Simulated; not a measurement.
Level of theory: DFT PBE, scalar-relativistic, plane waves, PAW. Settings: cutoff 420 eV, Γ-centred meshes spaced at most about 0.3 Å⁻¹, and about 0.25 Å⁻¹ or finer for metals (2π included), Gaussian smearing. No spin polarisation.

Temperature and zero-point effects are left out.

Compare these two cells of Ta3W2, each relaxed at this level.

A.

```xyz
5
Lattice="-1.6278 1.6278 8.1549 1.6278 -1.6278 8.1549 1.6278 1.6278 -8.1549" Properties=species:S:1:pos:R:3 pbc="T T T"
Ta    0.0000    0.0000   13.1078
Ta    0.0000    0.0000    0.0000
Ta    0.0000    0.0000    3.2021
W     0.0000    0.0000    6.5255
W     0.0000    0.0000    9.7844
```

B.

```xyz
5
Lattice="0.0000 2.3226 11.4814 1.6210 0.0000 11.4814 1.6210 2.3226 0.0000" Properties=species:S:1:pos:R:3 pbc="T T T"
Ta    1.6210    2.3226   20.5761
Ta    1.6210    2.3226   11.4814
Ta    1.6210    2.3226    2.3867
W     1.6210    2.3226   16.1377
W     1.6210    2.3226    6.8251
```

Task: Which would you expect to be lower, and how large is the difference?

Result: A is lower, by 51 meV/atom. A has Ta and W ordered on bcc sites, space group I4/mmm (No. 139), 17.3 Å³/atom and no gap on its mesh; B has Ta and W ordered on bcc sites, space group Fmmm (No. 69), 17.3 Å³/atom and no gap. Counting all near atoms (those within 1.25 times the shortest distance at each site; a plus sign parts nearer from farther groups), A and B both have Ta 8+6, W 8+6. Both come from invented guesses. Shaken at random and relaxed again, B came back. Checks on A: no imaginary mode at Γ (other wave vectors untested). Checks on B: no imaginary mode at Γ (other wave vectors untested).

Spin–orbit coupling, which can matter for Ta and W, is left out.
